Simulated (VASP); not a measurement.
Mn:

```
Mn
1.0
     0.00000    2.51257    2.51257
     2.51257    0.00000    2.51257
     2.51257    2.51257    0.00000
Mn
2
Cartesian
  0.6281 0.6281 0.6281
  4.3970 4.3970 4.3970
```

The cell was built by a generator and needn't be a form met in nature.

- Program: VASP 6.6.1
- Task: relaxation of cell and atoms
- Functional: PBEsol
- Potentials or basis: VASP PAW PBE potentials, release 64 (Mn_pv)
- Cutoff: 600 eV
- k mesh: 11 × 11 × 11
- Occupations: fermi-dirac, width 0.1 eV
- Spin: no spin polarisation

At the start: pressure -11.3 GPa; volume 15.86 Å³/atom.

Where does the relaxation end?

Over 4 steps the energy falls by 47.8 meV/atom and the volume is 14.59 Å³/atom (-8.0 %); space group Fd-3m (No. 227, to 0.05 Å).

The path:
| step | energy change (eV) | largest force (eV/Å) | pressure (GPa) | volume (Å³) |
| --- | --- | --- | --- | --- |
| 1 | 0.0000 | 0.0000 | -11.26 | 31.72 |
| 2 | 0.0137 | 0.0000 | 16.24 | 26.88 |
| 3 | -0.0955 | 0.0000 | -0.22 | 29.24 |
| 4 | -0.0955 | 0.0000 | 0.06 | 29.19 |

Final structure:
```
CELL_PARAMETERS angstrom
0.00000 2.44376 2.44376
2.44376 0.00000 2.44376
2.44376 2.44376 0.00000
ATOMIC_POSITIONS crystal
Mn 0.12500 0.12500 0.12500
Mn 0.87500 0.87500 0.87500
```

Caveat: the PAW data sets were made with another functional, which shifts forces and pressure a little; the run has no spin polarisation.

The PBEsol cell relaxation behind this (2 atoms in its input) needed 65 s of wall time on one MPI rank of Intel Xeon Platinum 8488C (Sapphire Rapids). The command was `mpirun -np 1 vasp_std > vasp.out`. The host was shared with other jobs, which can slow a run.
